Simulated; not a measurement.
Computed with DFT PBE, scalar-relativistic, plane waves, PAW. Settings: cutoff 420 eV, Γ-centred meshes spaced at most about 0.3 Å⁻¹, and about 0.25 Å⁻¹ or finer for metals (2π included), Gaussian smearing. No spin polarisation.

Each guess is relaxed in cell and atoms at zero pressure, on a coarse mesh first where it starts far from rest and then on a converged one. The steps can't lower the symmetry of the start, but it can rise. Energies are static (0 K, no zero-point motion).

Two unrelaxed guesses for Al₃Ru₂N:

A. (collinear spin from parallel moments)

```
CELL_PARAMETERS angstrom
5.28410 0.00000 0.00000
-2.64205 4.57616 0.00000
0.00000 0.00000 3.19199
ATOMIC_POSITIONS crystal
Al 0.50000 0.00000 0.50000
Al 0.50000 0.50000 0.50000
Al 0.00000 0.50000 0.50000
Ru 0.33333 0.66667 0.00000
Ru 0.66667 0.33333 0.00000
N 0.00000 0.00000 0.00000
```

B. (collinear spin from parallel moments)

```
CELL_PARAMETERS angstrom
2.61156 -4.25238 0.00000
2.61156 4.25238 0.00000
0.00000 0.00000 3.92021
ATOMIC_POSITIONS crystal
Al 0.15586 0.84414 0.00000
Al 0.84414 0.15586 0.00000
Al 0.00000 0.00000 0.50000
Ru 0.00000 0.50000 0.50000
Ru 0.50000 0.00000 0.50000
N 0.50000 0.50000 0.00000
```

Question: Which guess leads to the lower structure, and by how much?

Answer: B ends lower, by 0.47 eV/atom. A: P6/mmm at 12.9 Å³/atom → P6/mmm at 15.5 Å³/atom; B: Cmmm at 14.5 Å³/atom → Cmmm at 17.3 Å³/atom. Counting Al or Ru atoms around N (for each partner element, those within 1.25 times its shortest distance or 1.15 times the sum of covalent radii, where it is the nearest in units of that sum or under 1.3; the shortest distance is added where it exceeds 1.18 times the sum of covalent radii), the end of A has N 6 from 3.0 Å and the end of B has N 2. End of A. Conventional cell: a = 5.180 Å, c = 4.009 Å. Around Al lie 4 Ru at 2.50 Å, 4 Al at 2.59 Å and 4 N at 3.28 Å; Ru is surrounded by 6 Al at 2.50 Å, 3 N at 2.99 Å and 3 Ru at 2.99 Å; N has 6 Ru at 2.99 Å and 12 Al at 3.28 Å. End of B. Conventional cell: a = 4.791 Å, b = 9.800 Å, c = 4.422 Å. Around Al on a site of symmetry m2m lie 1 N at 1.75 Å, 4 Ru at 2.61 Å and 2 Al at 2.78 Å; Ru is surrounded by 2 Ru at 2.40 Å and 6 Al at 2.61–2.73 Å; around N lie 2 Al at 1.75 Å; 1 more site not described.

Ends held by symmetry can be saddle points. Neither end is the lowest form computed: that has space group R-3m (No. 166) and lies 230 meV/atom below the better end. Even the lowest of the cells shown lies +0.28 eV/atom against the elements. Some candidate types were left out of the draw beforehand, so a known form may be missing.
